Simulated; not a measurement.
The calculation used an electronic-structure code, DFT PBE, scalar-relativistic, plane waves, PAW. Settings: cutoff 420 eV, Γ-centred meshes spaced at most about 0.3 Å⁻¹, and about 0.25 Å⁻¹ or finer for metals (2π included), Gaussian smearing. No spin polarisation in the final relaxations.

These are static total energies at zero pressure.

Compare these two cells of LiZrN, each relaxed at this level.

A.

```
Li Zr N
1.0
     4.11194    0.00000    0.00000
     0.00000    4.11194    0.00000
     0.00000    0.00000    6.25239
Li Zr N
2 2 2
Direct
  0.00000 0.00000 0.75000
  0.00000 0.00000 0.25000
  0.50000 0.50000 0.00000
  0.50000 0.50000 0.50000
  0.50000 0.00000 0.50000
  0.00000 0.50000 0.00000
```

B.

```
Li Zr N
1.0
     3.56644    0.00000    0.00000
    -1.78322    3.08863    0.00000
     0.00000    0.00000   10.93561
Li Zr N
2 2 2
Cartesian
  0.0000 0.0000 0.0000
  0.0000 0.0000 5.4678
  0.0000 2.0591 8.2017
  1.7832 1.0295 2.7339
  0.0000 2.0591 2.7339
  1.7832 1.0295 8.2017
```

Problem. Which is lower in energy, and by how much?

Solution. B is lower, by 0.39 eV/atom. A has space group P4_2/mmc (No. 131), 17.6 Å³/atom and no gap on its mesh; B has space group P6_3/mmc (No. 194), 20.1 Å³/atom and no gap. Counting N atoms around Li and Zr (those within 1.25 times the shortest such distance or 1.15 times the sum of covalent radii, 1.27 where that leaves under three; the shortest distance is added where it exceeds 1.18 times the sum of covalent radii), A has Li 4 from 2.6 Å, Zr 2 and B has Li 6 from 3.4 Å, Zr 3. The lower one is the more open, so pressure narrows the difference. In A, Li is surrounded by 4 N at 2.58 Å, 2 Li at 3.13 Å and 8 Zr at 3.30 Å; Zr has 2 N at 2.06 Å, 2 Zr at 3.13 Å and 8 Li at 3.30 Å; around N lie 2 Zr at 2.06 Å and 4 Li at 2.58 Å. In B, around Li lie 6 N at 3.42 Å, 6 Zr at 3.42 Å and 6 Li at 3.57 Å; Zr has 3 N at 2.06 Å, 6 Li at 3.42 Å and 6 Zr at 3.57 Å; N has 3 Zr at 2.06 Å and 6 Li at 3.42 Å. Both come from invented guesses. A third cell relaxed alike, in P4/mmm, lies 0.46 eV/atom below the lower of the two.

A magnetic state wasn't ruled out in cells without spin, among them P4_2/mmc. Cells relaxed within their symmetry can be saddle points.

Cost: 3 of the runs behind this (PBE cell relaxation; inputs of 3 to 6 atoms) needed 1.7 to 2.4 min of wall time each, on one thread of Intel Xeon at 2.5 GHz (Skylake/Cascade Lake). Launch command: `dft run input.yaml --threads 1 --pin off --max-ram 2560MiB --backend cpu --events-out ev --progress --plain --runs-dir out`. The hosts were shared with other jobs. The program was a development build.
